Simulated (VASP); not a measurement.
# Settings for MgI₂: relaxation with set parts of the cell free

MgI₂, sheet, 3 atoms in the cell. PBE, constrained relaxation; PAW potentials I, Mg (PBE set). VASP 6.6.1.

Wanted: in-plane lengths a, b within 0.2 %.

The series start from Vacuum (Å): 12; Cutoff ENCUT (eV): 300; k mesh: 8 × 8 × 1; EDIFFG: -0.01. Each series keeps the choices made before it, and each single choice may use up half of a tolerance. Times cover all steps of a run.

## Vacuum (Å)

| Vacuum (Å) | In-plane lengths a, b, largest deviation against the largest value | Time (s) |
|---|---|---|
| 8 | 0.0048 % | 73 |
| 12 | 0.019 % | 129 |
| 16 | 0.008 % | 133 |
| 20 (reference) | 0 % | 161 |

Chosen: 8, the loosest value from which every tighter one stays within half of the tolerance.

## Cutoff ENCUT (eV)

| Cutoff ENCUT (eV) | In-plane lengths a, b, largest deviation against the largest value | Time (s) |
|---|---|---|
| 200 | 0.17 % | 46 |
| 250 | 0.0058 % | 58 |
| 300 | 0.0062 % | 73 |
| 350 (reference) | 0 % | 96 |

Chosen: 250.

## k mesh

| k mesh | In-plane lengths a, b, largest deviation against the largest value | Time (s) |
|---|---|---|
| 4 × 4 × 1 | 0.32 % | 34 |
| 6 × 6 × 1 | 0.046 % | 42 |
| 8 × 8 × 1 | 0.022 % | 58 |
| 11 × 11 × 1 | 0.025 % | 92 |
| 14 × 14 × 1 (reference) | 0 % | 129 |

Chosen: 6 × 6 × 1.

## EDIFFG

| EDIFFG | In-plane lengths a, b, largest deviation against the largest value | Time (s) |
|---|---|---|
| -0.05 | 0.18 % | 33 |
| -0.02 | 0.039 % | 42 |
| -0.01 | 0.05 % | 42 |
| -0.005 (reference) | 0 % | 57 |

Chosen: -0.02.

## All choices together

| Input | In-plane lengths a, b, largest deviation against the largest value | Time (s) |
|---|---|---|
| cell relaxed without constraints, so the vacuum is free to shrink (naive) | 0.025 % | 96 |
| chosen settings | 0.042 % | 42 |
| reference settings throughout | 0 % | 717 |

The tolerance is met.

Values of the reference run: In-plane lengths a, b: 4.2, 7.278 Å.

## The input

INCAR.step1:
```
SYSTEM = MgI2
PREC     = Accurate       ! precision mode
ENCUT    = 250            ! plane-wave cutoff, eV
EDIFF    = 1E-7           ! SCF threshold, eV
ISMEAR   = 0              ! smearing method
SIGMA    = 0.05           ! smearing width, eV
LREAL    = .False.        ! projectors in reciprocal space
LASPH    = .True.         ! aspherical terms in the spheres
NELM     = 100            ! most SCF steps
ALGO     = Normal         ! electronic algorithm
LWAVE    = .False.        ! write WAVECAR
LCHARG   = .False.        ! write CHGCAR
IBRION   = 2              ! ionic algorithm
NSW      = 50             ! ionic steps
ISIF     = 3              ! what is computed and relaxed
EDIFFG   = -0.02          ! ionic threshold
POTIM    = 0.5            ! step
LATTICE_CONSTRAINTS= .TRUE. .TRUE. .FALSE.
ISYM     = 0            
KPAR     = 2             
```

INCAR.step3, as INCAR.step1 but for:
```
- IBRION = 2
- NSW = 50
- ISIF = 3
- EDIFFG = -0.02
- POTIM = 0.5
- LATTICE_CONSTRAINTS = .TRUE. .TRUE. .FALSE.
+ NSW = 0
+ ISIF = 2
```

KPOINTS:
```
Automatic mesh
0
Gamma
  6 6 1
  0 0 0
```

POSCAR.step1:
```
MgI2
1.0
    4.2228000000      0.0000000000      0.0000000000
    6.3342000000      3.6570520000      0.0000000000
    0.0000000000      0.0000000000     11.4426880000
I Mg
2 1
Direct
    0.0042020000      0.0003370000      0.3495843600
   -0.0058040000      0.3342090000      0.6504479200
    0.0016020000      0.6654540000      0.4999677200
```

POSCAR.step3:
```
MgI2
1.0
    4.2031913117     -0.0014732435      0.0000000000
    6.3035111592      3.6376135185      0.0000000000
    0.0000000000      0.0000000000     11.4426880000
I Mg
2 1
Direct
    0.0024633836      0.9999316774      0.3538931233
    0.9974202069      0.3335154483      0.6460785215
    0.0001164094      0.6665528743      0.5000283552
```

Commands (each step's output is kept before the next begins):
```
cat potpaw_PBE.64/I/POTCAR potpaw_PBE.64/Mg/POTCAR > POTCAR
cp INCAR.step1 INCAR
cp POSCAR.step1 POSCAR
mpirun -np 4 vasp_std > vasp.out
cp CONTCAR POSCAR
mpirun -np 4 vasp_std > vasp.out
# POSCAR: the CONTCAR of the step before
cp INCAR.step3 INCAR
cp POSCAR.step3 POSCAR
mpirun -np 4 vasp_std > vasp.out
```

The naive input happens to agree within the tolerance here, in 96 s.

The chosen input took VASP 6.6.1 42 s on 4 cores (Intel Xeon 6975P-C (Granite Rapids)), a shared host.
